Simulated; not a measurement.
## GeF$_{4}$: relaxed-ion elastic tensor

These are results of DFT PBE, scalar-relativistic, plane waves, PAW, not measurements. Cutoff 420 eV, 6×6×6 k-points (Γ-centred), fixed occupations. No spin polarisation.

Relaxed structure:
```
CELL_PARAMETERS angstrom
-2.91617 2.91617 2.94209
2.91617 -2.91617 2.94209
2.91617 2.91617 -2.94209
ATOMIC_POSITIONS crystal
Ge 0.00000 0.00000 0.00000
F 0.33777 0.33777 0.33942
F 0.00165 0.66223 0.00000
F 0.66223 0.00165 0.00000
F 0.99835 0.99835 0.66058
```

It comes from a database structure that was distorted and then relaxed. It needn't be the stable form of this composition. No dispersion correction is applied, so modes and constants that involve weak contacts between layers, chains or molecules come out too soft.

Question: Give the relaxed-ion elastic constants (GPa, Voigt order xx yy zz yz xz xy, on the Cartesian axes of the cell above).

Answer:
```
3.9 2.3 2.2 0.0 0.0 0.0
2.3 3.9 2.2 0.0 0.0 0.0
2.2 2.2 3.8 0.0 0.0 0.0
0.0 0.0 0.0 2.3 0.0 0.0
0.0 0.0 0.0 0.0 2.3 0.0
0.0 0.0 0.0 0.0 0.0 2.4
```

Question: Is the crystal stable against homogeneous strain?

Answer: Yes: the least eigenvalue of the tensor is 1.6 GPa.

Question: And the moduli of a polycrystal (Hill averages)?

Answer: B = 3 GPa, G = 2 GPa, E = 4 GPa, ν = 0.27.

Time and hardware: the PBE elastic-constant run behind this (5 atoms in its input) took 5.3 min of wall time on one thread of Intel Xeon 6975P-C (Granite Rapids), with a peak memory of 0.57 GiB. Command: `dft run input.yaml --threads 1 --pin off --max-ram 2560MiB --backend cpu --events-out ev --progress --plain --runs-dir out`. The host was shared, and the program was a development build.
